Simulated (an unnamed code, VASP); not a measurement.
**One calculation of Sb, two programs**

```xyz
2
Lattice="3.1333 0.0000 0.0000 0.0000 3.1333 0.0000 0.0000 0.0000 31.3600" Properties=species:S:1:pos:R:3 pbc="T T T"
Sb    0.0000    0.0000    7.5895
Sb    0.0000    0.0000   10.4105
```

Alike in both runs: functional PBE; dispersion D3(BJ); k mesh 18 × 18 × 1; occupations gaussian, width 0.1 eV; no spin polarisation.

The unnamed code relaxed the structure, and its values are those at the end. VASP's run is a single point on that final structure, the one shown.

|  | VASP | unnamed code |
| --- | --- | --- |
| version | VASP 6.6.1 | unnamed code |
| potentials or method | VASP PAW PBE potentials, release 64 (Sb) | scalar-relativistic, plane waves, PAW |
| plane-wave cutoff (eV) | 520 | 420 |
| valence electrons in the cell | 10 | 30 |

```tsv
	VASP	unnamed code	unnamed code less VASP
gap on the k mesh at the Fermi level (eV)	none	none	-
rms of the force components (eV/Å)	0.022	0.000	-0.0222
```

A gap of «none» marks a metal or a gap that the smearing closes. The two sets of potentials don't hold the same shells in valence.

Spin-orbit coupling is left out, which matters for the levels of Sb.

How long it took:

|  | unnamed code | VASP |
| --- | --- | --- |
| wall time | 197 s | not given |
| run on | 1 thread | 1 core |
| processor | Arm Neoverse V2 | Intel Xeon 6975P-C (Granite Rapids) |
| launch command | `dft run input.yaml --threads 1 --pin off --max-ram 2048MiB --backend cpu --events-out ev --progress --plain --runs-dir out` | `mpirun -np 1 vasp_std > vasp.out` |

Each run was timed once on a shared host, so it is rough. The unnamed code's time covers its whole relaxation, of 8 steps. The unnamed code was a development build. These times show the scale of the cost.
